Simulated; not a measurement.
An input:

```yaml
crystal:
  lattice:
    - [2.4162110961, 0.0, 0.0]
    - [-1.208105548, 2.0925001901, 0.0]
    - [0.0, 0.0, 3.973162957]
  atoms:
    - { symbol: Ni, position: [0.3333333333, 0.6666666667, 0.25] }
    - { symbol: Ni, position: [0.6666666667, 0.3333333333, 0.75] }
hamiltonian:
  xc: lda
  pseudopotentials:
    kind: paw_fr
    paw:
      Ni: "pseudopotentials/Ni.paw"
basis:
  ecutwfc: 420
  fft_grid_basis: typed
kpoints:
  mp_grid: { grid: [15, 15, 8], shift: [0, 0, 0] }
magnetization:
  noncollinear: true
  spin_orbit: true
scf:
  occupations: { method: fermi_dirac, width: 0.1 }
```

and its output:

```
Warning: the record states the generating functional pbe (its physics header spells it `PBE`), which answers neither for hamiltonian.xc's functional nor for the lda family's — results may be inconsistent (PPs are generated against a specific XC)
Engine: dft, aarch64-unknown-linux-gnu
Pseudopotentials: kind: paw_fr
Pseudopotential: Ni, paw_fr, valence charge 18, recommended cutoff 420 eV (normal) 
Functional definition: SPW92
  exchange = slater_x
  correlation = pw_c
non-collinear run that drives no moment, with spin-orbit: no starting moment large enough to seed its density (crystal.atoms[].spin), no starting occupations that ask for one, no magnetisation constraint and no magnetic field, so the semilocal B_xc is pinned to zero
Crystal: 2 atoms, lattice volume = 20.088 Å³
Basis set: ecut = 420 eV, 379 PW (Γ)
Bands: 44, of which v1, the nominal top of the filled ones, is band 36 counted from 1 (35 counted from 0)
Symmetry: 24 space group operations + 24 with time reversal
Magnetic group: BNS 194.264 (UNI 1494), of the structure as read, at distance tolerance 2.7e-5 Å
k-points: 135 of 1800
Projection manifold: j_resolved (fully-relativistic pseudo-atomic orbitals)
Non-local potential: Ni, projectors of the file, l = 0: 3, l = 1: 4, l = 2: 6, l = 3: 2
PAW form: soft (Blöchl's): semilocal exchange-correlation on the pseudo side does not see the compensation charge
PAW frozen core: Ni, regenerated for the run's functional, and the local potential with it (the file was generated under x = pbe(κ = 0.804, μ = 0.2195149727645171), c = pbe(β = 0.06672455060314922))
PAW one-centre angular grid: Ni, 590 points (default); XC on 64 Gauss nodes
Initial density: superposition of atomic densities (chi_scale 0.1, normalization cell)
Initial wavefunctions: pseudopotential atomic-orbital guess
Functional: x = slater, c = lda
SCF iter   1: F=—  HF=-11547.320100 eV  |F-HF|=—  |Δ(HF+E_count)|=         —  Δρ=1.58e-2  dr2=1.98e-2  dr2_m=0.00e0 (ungated)  ethr=3.10e-3  |M|=0.00e0 ∫|m|=0.00e0 μB  |m|>n=0.0e0 m-floor=0.0e0 τ_xc=0.0e0  β_m=0.30  ⟨swp⟩=7.7  Hψ=14456  notcnv=0  defer=30
SCF iter   2: F=—  HF=-11547.309436 eV  |F-HF|=—  |Δ(HF+E_count)|=   1.07e-2  Δρ=1.18e-2  dr2=1.24e-2  dr2_m=0.00e0 (ungated)  ethr=5.51e-5  |M|=0.00e0 ∫|m|=0.00e0 μB  |m|>n=0.0e0 m-floor=0.0e0 τ_xc=0.0e0  β_m=0.51  ⟨swp⟩=2.0  Hψ=6363  notcnv=0  defer=164
SCF iter   3: F=—  HF=-11547.311472 eV  |F-HF|=—  |Δ(HF+E_count)|=   2.04e-3  Δρ=5.09e-3  dr2=2.46e-3  dr2_m=0.00e0 (ungated)  ethr=3.44e-5  |M|=0.00e0 ∫|m|=0.00e0 μB  |m|>n=0.0e0 m-floor=0.0e0 τ_xc=0.0e0  β_m=0.76  ⟨swp⟩=2.0  Hψ=4613  notcnv=0  defer=164
SCF iter   4: F=—  HF=-11547.314750 eV  |F-HF|=—  |Δ(HF+E_count)|=   3.28e-3  Δρ=3.78e-3  dr2=1.14e-3  dr2_m=0.00e0 (ungated)  ethr=6.82e-6  |M|=0.00e0 ∫|m|=0.00e0 μB  |m|>n=0.0e0 m-floor=0.0e0 τ_xc=0.0e0  β_m=0.73  ⟨swp⟩=2.0  Hψ=5612  notcnv=0  defer=164
SCF iter   5: F=—  HF=-11547.314474 eV  |F-HF|=—  |Δ(HF+E_count)|=   2.76e-4  Δρ=1.01e-3  dr2=4.15e-5  dr2_m=0.00e0 (ungated)  ethr=3.16e-6  |M|=0.00e0 ∫|m|=0.00e0 μB  |m|>n=0.0e0 m-floor=0.0e0 τ_xc=0.0e0  β_m=0.65  ⟨swp⟩=2.1  Hψ=4024  notcnv=0  defer=164
SCF iter   6: F=—  HF=-11547.314456 eV  |F-HF|=—  |Δ(HF+E_count)|=   1.88e-5  Δρ=7.95e-5  dr2=6.06e-7  dr2_m=0.00e0 (ungated)  ethr=1.15e-7  |M|=0.00e0 ∫|m|=0.00e0 μB  |m|>n=0.0e0 m-floor=0.0e0 τ_xc=0.0e0  β_m=0.78  ⟨swp⟩=2.3  Hψ=4815  notcnv=0  defer=164
SCF iter   7: F=-11547.314455 eV  HF=-11547.314455 eV  |F-HF|=3.50e-8  |Δ(HF+E_count)|=   1.64e-7  Δρ=2.00e-5  dr2=4.29e-8  dr2_m=0.00e0 (ungated)  ethr=2.78e-10  |M|=0.00e0 ∫|m|=0.00e0 μB  |m|>n=0.0e0 m-floor=0.0e0 τ_xc=0.0e0  ⟨swp⟩=3.0  Hψ=8516  notcnv=0
SCF 1 converged in 7 iterations: F = -11547.314455 eV  dr2 = 4.29e-8
SCF converged after 7 iterations
Magnetization: |M| = 0.0000 μB,  M = (+0.0000, +0.0000, +0.0000) μB
Absolute magnetization: 0.0000 μB (∫|m|)
  site 0: m = (+0.0000, +0.0000, +0.0000) μB, |m| = 0.0000 μB  (R = 1.00 Å)
  site 1: m = (+0.0000, +0.0000, +0.0000) μB, |m| = 0.0000 μB  (R = 1.00 Å)
Free energy (F): -11547.314455 eV
Harris-Foulkes:  -11547.314455 eV  (|F-HF|=3.50e-8)
Internal energy: -11547.138034 eV  (E = F + TS)
E sigma→0 (E₀):  -11547.226245 eV
Entropy (-TS):   -0.176421 eV (-88.210 meV/atom)
Fermi energy:    19.496683 eV
--- Per-component energies (eV) ---
  E_band       = -513.625473
  E_kinetic    = 569.329229
  E_local      = -6614.720938  (includes V_loc(G=0)·N_el)
  E_nonlocal   = 1275.875959
  E_hartree    = 2762.649360
  E_xc         = -170.807441
  E_vxc        = -221.144879  (∫ρ·V_xc dr)
  E_paw        = -3125.104311  (= ΣΔE_a)
  E_vpaw       = -1048.242713  (= ΣTr[D̂ρ^β])
  E_aug_tail   = 0.001134  (compensation charges beyond the density's cutoff)
  E_ewald      = -6245.233827
  E_core_change = 0.872800  (= ΣΔE_core)
  E_smearing   = -0.176421  (= −TS)
  E_closure    = -0.000000  (closes the sum)
  Σ components = -11547.314455   (vs F -11547.314455, Δ=0.00e0)
```

The run behind this (2 atoms in its input) needed 6.9 s on 2 threads of Arm Neoverse V2. The host was shared, and the program was a development build.
